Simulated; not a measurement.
All numbers below come from an electronic-structure code, DFT PBE, scalar-relativistic, plane waves, PAW. All cells share a 420 eV cutoff and Γ-centred k meshes spaced at most about 0.3 Å⁻¹ (about 0.25 or finer for metals, 2π included). Spin is collinear in cells that carry moments; the others ran without spin or lost their moments.

All energies are static (0 K, no zero-point motion).

Two relaxed structures of VMo2S6:

A. (parallel moments up to 0.2 μB)

```cif
data_structure
_symmetry_space_group_name_H-M 'P-3m1'
_symmetry_Int_Tables_number 164
_cell_length_a 3.1874
_cell_length_b 3.1874
_cell_length_c 22.2339
_cell_angle_alpha 90.000
_cell_angle_beta 90.000
_cell_angle_gamma 120.000
_cell_volume 195.62
loop_
_atom_site_label
_atom_site_type_symbol
_atom_site_symmetry_multiplicity
_atom_site_Wyckoff_symbol
_atom_site_fract_x
_atom_site_fract_y
_atom_site_fract_z
_atom_site_occupancy
V1 V 1 b 0.00000 0.00000 0.50000 1
Mo1 Mo 2 d 0.33333 0.66667 0.83236 1
S1 S 2 d 0.66667 0.33333 0.76097 1
S2 S 2 c 0.00000 0.00000 0.09625 1
S3 S 2 d 0.33333 0.66667 0.43405 1
```

B. (no moments)

```cif
data_structure
_symmetry_space_group_name_H-M 'P-3m1'
_symmetry_Int_Tables_number 164
_cell_length_a 3.1896
_cell_length_b 3.1896
_cell_length_c 20.5046
_cell_angle_alpha 90.000
_cell_angle_beta 90.000
_cell_angle_gamma 120.000
_cell_volume 180.66
loop_
_atom_site_label
_atom_site_type_symbol
_atom_site_symmetry_multiplicity
_atom_site_Wyckoff_symbol
_atom_site_fract_x
_atom_site_fract_y
_atom_site_fract_z
_atom_site_occupancy
V1 V 1 a 0.00000 0.00000 0.00000 1
Mo1 Mo 2 c 0.00000 0.00000 0.66757 1
S1 S 2 d 0.66667 0.33333 0.92860 1
S2 S 2 d 0.66667 0.33333 0.25514 1
S3 S 2 d 0.66667 0.33333 0.59022 1
```

Task: Which form is favoured at zero pressure, and by what margin per atom?

Result: They are level within the accuracy (1 meV/atom apart, with B the lower in these runs). A has space group P-3m1 (No. 164), 21.7 Å³/atom and no gap on its mesh; B has space group P-3m1 (No. 164), 20.1 Å³/atom and no gap. Their magnetic states differ too. In A, V has 6 S at 2.35 Å; around Mo lie 6 S at 2.43 Å; S on its first site is surrounded by 3 Mo at 2.43 Å; 2 more sites not described. In B, V has 6 S at 2.35 Å; Mo has 6 S at 2.43 Å; S on its first site is surrounded by 3 V at 2.35 Å; 2 more sites not described. Both come from invented guesses. The lowest form computed isn't among them: it has space group P-62m (No. 189), 21.5 Å³/atom and lies 169 meV/atom below the best shown.

For metals, differences of a few meV/atom aren't resolved. Weakly bound directions are ill-defined at this level, which has no dispersion term (P-3m1 at 21.7 Å³/atom, P-3m1 at 20.1 Å³/atom), and this can change margins and order among such cells. No Hubbard U is applied to the 3d shell of V. The magnetic state reached may not be the lowest. Cells relaxed within their symmetry can be saddle points. Some structure types and database cells were kept out of the candidates from the start, so a known form may be missing.
